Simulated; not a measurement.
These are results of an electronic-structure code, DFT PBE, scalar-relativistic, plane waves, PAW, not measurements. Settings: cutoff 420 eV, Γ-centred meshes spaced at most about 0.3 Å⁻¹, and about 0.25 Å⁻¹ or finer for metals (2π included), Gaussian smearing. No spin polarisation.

Each guess is relaxed in cell and atoms at zero pressure, on a coarse mesh first where it starts far from rest and then on a converged one. The steps can't lower the symmetry of the start, but it can rise. Energies are static (0 K, no zero-point motion).

Two unrelaxed guesses for Al5H:

Guess 1.

```yaml
crystal:
  lattice:
    - [5.08747, 0.00000, 0.00000]
    - [-2.54374, 4.40588, 0.00000]
    - [0.00000, 0.00000, 4.67543]
  atoms:
    - { symbol: Al, position: [0.66667, 0.33333, 0.50000] }
    - { symbol: Al, position: [0.31656, 0.00000, 0.00000] }
    - { symbol: Al, position: [0.68344, 0.68344, 0.00000] }
    - { symbol: Al, position: [0.00000, 0.31656, 0.00000] }
    - { symbol: Al, position: [0.33333, 0.66667, 0.50000] }
    - { symbol: H, position: [0.00000, 0.00000, 0.50000] }
```

Guess 2.

```yaml
crystal:
  lattice:
    - [0.00000, 3.44793, 3.44793]
    - [3.44793, 0.00000, 3.44793]
    - [3.44793, 3.44793, 0.00000]
  atoms:
    - { symbol: Al, position: [0.90816, 0.90816, 0.90816] }
    - { symbol: Al, position: [0.90816, 0.90816, 0.27553] }
    - { symbol: Al, position: [0.90816, 0.27553, 0.90816] }
    - { symbol: Al, position: [0.27553, 0.90816, 0.90816] }
    - { symbol: Al, position: [0.50000, 0.50000, 0.50000] }
    - { symbol: H, position: [0.75000, 0.75000, 0.75000] }
```

Problem. Which guess leads to the lower structure, and by how much?

Solution. Guess 1 ends lower, by 260 meV/atom. Guess 1: P-62m at 17.5 Å³/atom → P-62m at 15.3 Å³/atom; Guess 2: F-43m at 13.7 Å³/atom → F-43m at 19.6 Å³/atom. Counting Al atoms around H (those within 1.25 times the shortest such distance or 1.15 times the sum of covalent radii, 1.27 where that leaves under three; the shortest distance is added where it exceeds 1.18 times the sum of covalent radii), the end of guess 1 has H 12 from 2.8 Å and the end of guess 2 has H 4. End of guess 1. Conventional cell: a = 4.814 Å, c = 4.575 Å. Al on a site of symmetry m2m is surrounded by 10 Al at 2.73–2.81 Å and 2 H at 2.78 Å; Al on a site of symmetry -6 is surrounded by 9 Al at 2.78–2.80 Å and 3 H at 2.78 Å; H has 12 Al at 2.78 Å (long against covalent radii, as for large ions). End of guess 2. Conventional cell: a = 7.772 Å. Al on a site of symmetry 3m is surrounded by 1 H at 1.76 Å, 3 Al at 2.63 Å, 3 Al at 2.87 Å and 3 Al at 3.24 Å; Al on a site of symmetry -43m has 12 Al at 3.24 Å and 4 H at 3.37 Å; H is surrounded by 4 Al at 1.76 Å and 4 Al at 3.37 Å.

Ends held by symmetry can be saddle points. Neither end is the lowest form computed: that has space group P-6m2 (No. 187) and lies 114 meV/atom below the better end. Even the lowest of the cells shown lies +0.28 eV/atom against the elements. H stands nearly free of neighbours here, and without spin polarisation the energy of such atoms comes out too high. With hydrogen, zero-point motion can shift such differences by 10 meV/atom or more. Some types were kept out of the candidates beforehand, so the set may lack a known form.
